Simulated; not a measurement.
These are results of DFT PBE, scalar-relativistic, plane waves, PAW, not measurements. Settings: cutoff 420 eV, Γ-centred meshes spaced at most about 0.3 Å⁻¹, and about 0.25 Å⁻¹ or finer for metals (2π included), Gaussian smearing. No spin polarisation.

These are static total energies at zero pressure.

**Question.** Order these relaxed structures of Ta2P3Au by energy, lowest first, with the energy over the lowest of them.
A.

```cif
data_structure
_symmetry_space_group_name_H-M 'P4mm'
_symmetry_Int_Tables_number 99
_cell_length_a 3.5369
_cell_length_b 3.5369
_cell_length_c 7.7098
_cell_angle_alpha 90.000
_cell_angle_beta 90.000
_cell_angle_gamma 90.000
_cell_volume 96.44
loop_
_atom_site_label
_atom_site_type_symbol
_atom_site_symmetry_multiplicity
_atom_site_Wyckoff_symbol
_atom_site_fract_x
_atom_site_fract_y
_atom_site_fract_z
_atom_site_occupancy
Ta1 Ta 1 b 0.50000 0.50000 0.24086 1
Ta2 Ta 1 a 0.00000 0.00000 0.76169 1
P1 P 2 c 0.50000 0.00000 0.99881 1
P2 P 1 a 0.00000 0.00000 0.38923 1
Au1 Au 1 b 0.50000 0.50000 0.61059 1
```

B.

```cif
data_structure
_symmetry_space_group_name_H-M 'P6_3/mmc'
_symmetry_Int_Tables_number 194
_cell_length_a 3.5032
_cell_length_b 3.5032
_cell_length_c 19.7142
_cell_angle_alpha 90.000
_cell_angle_beta 90.000
_cell_angle_gamma 120.000
_cell_volume 209.53
loop_
_atom_site_label
_atom_site_type_symbol
_atom_site_symmetry_multiplicity
_atom_site_Wyckoff_symbol
_atom_site_fract_x
_atom_site_fract_y
_atom_site_fract_z
_atom_site_occupancy
Ta1 Ta 4 f 0.33333 0.66667 0.42872 1
P1 P 4 f 0.66667 0.33333 0.34630 1
P2 P 2 a 0.00000 0.00000 0.50000 1
Au1 Au 2 b 0.00000 0.00000 0.75000 1
```

C.

```cif
data_structure
_symmetry_space_group_name_H-M 'P-4m2'
_symmetry_Int_Tables_number 115
_cell_length_a 3.4907
_cell_length_b 3.4907
_cell_length_c 7.9201
_cell_angle_alpha 90.000
_cell_angle_beta 90.000
_cell_angle_gamma 90.000
_cell_volume 96.51
loop_
_atom_site_label
_atom_site_type_symbol
_atom_site_symmetry_multiplicity
_atom_site_Wyckoff_symbol
_atom_site_fract_x
_atom_site_fract_y
_atom_site_fract_z
_atom_site_occupancy
Ta1 Ta 2 g 0.00000 0.50000 0.72020 1
P1 P 1 b 0.50000 0.50000 0.00000 1
P2 P 2 g 0.00000 0.50000 0.39439 1
Au1 Au 1 a 0.00000 0.00000 0.00000 1
```

**Answer.** C (0 meV/atom), A (135 meV/atom), B (238 meV/atom). Forms: C P-4m2; A P4mm; B P6_3/mmc. Counting P atoms around Au and Ta (those within 1.25 times the shortest such distance or 1.15 times the sum of covalent radii, 1.27 where that leaves under three; a plus sign parts nearer from farther groups; the shortest distance is added where it exceeds 1.18 times the sum of covalent radii; a slash parts the counts of unlike sites): C has Ta 7, Au 4; A has Ta 4+1/8, Au 4+4 from 3.0 Å; B has Ta 6, Au 6. All come from invented guesses.

Spin–orbit coupling, which can matter for Au and Ta, is left out. Cells relaxed within their symmetry can be saddle points. Some structure types and database cells were kept out of the candidates from the start, so a known form may be missing.
